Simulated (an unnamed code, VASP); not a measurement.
One calculation of Si, two programs

Contents of INCAR:

```
SYSTEM = Si
ALGO = Normal
EDIFF = 1E-6
EDIFFG = -0.04
ENCUT = 600
GGA = PE
IBRION = 2
ISIF = 3
ISMEAR = 0
LASPH = .TRUE.
LCHARG = .FALSE.
LREAL = .FALSE.
LWAVE = .FALSE.
NELM = 100
NSW = 90
PREC = Accurate
SIGMA = 0.1
```

Contents of KPOINTS:

```
k-points
0
G
  6 6 6
  0 0 0
```

File POSCAR:

```
Si
1.0
    1.6132183877      0.9313920704      7.7965832421
   -1.6132183877      0.9313920704      7.7965832421
    0.0000000000     -1.8627841408      7.7965832421
Si
3
Direct
    0.0000000000      0.0000000000      0.0000000000
    0.2222200000      0.2222200000      0.2222200000
    0.7777800000      0.7777800000      0.7777800000
```

Input for the unnamed code:

```yaml
crystal:
  lattice:
    - [1.6132183877, 0.9313920704, 7.7965832421]
    - [-1.6132183877, 0.9313920704, 7.7965832421]
    - [0.0, -1.8627841408, 7.7965832421]
  atoms:
    - { symbol: Si, position: [0.0, 0.0, 0.0] }
    - { symbol: Si, position: [0.22222, 0.22222, 0.22222] }
    - { symbol: Si, position: [0.77778, 0.77778, 0.77778] }
basis:
  ecutwfc: 420
kpoints:
  mp_grid: { grid: [6, 6, 6] }
hamiltonian:
  xc: pbe
scf:
  occupations: { method: gaussian, width: 0.1 }
  lower_state_search: "off"
output:
  forces: true
  stress: true
  eigenvalues: true
relax:
  adjacent_minimum: "off"
  f_tol: 0.04
  max_steps: 70
  cell: { stress_tol: 0.4 }
```

Alike in both runs: task relaxation of cell and atoms; functional PBE; k mesh 6 × 6 × 6; occupations gaussian, width 0.1 eV; no spin polarisation.

|  | VASP | unnamed code |
| --- | --- | --- |
| version | VASP 6.6.1 | unnamed code |
| potentials or method | VASP PAW PBE potentials, release 64 (Si) | scalar-relativistic, plane waves, PAW |
| plane-wave cutoff (eV) | 600 | 420 |
| valence electrons in the cell | 12 | 12 |

```tsv
	VASP	unnamed code	unnamed code less VASP
gap on the k mesh at the Fermi level, each at its own relaxed structure (eV)	none	none	-
relaxed volume (Å³/atom)	14.63	14.66	+0.023
relaxed cell length with the largest relative difference (Å)	6.528	6.519	-0.0088
energy change over the relaxation (meV/atom)	-655	-656	-0.6
```

A gap of «none» marks a metal or a gap that the smearing closes.

Caveats: the k mesh is coarse (spacing up to 0.38 Å⁻¹), so the values aren't converged; the volume moved by over 15 %.
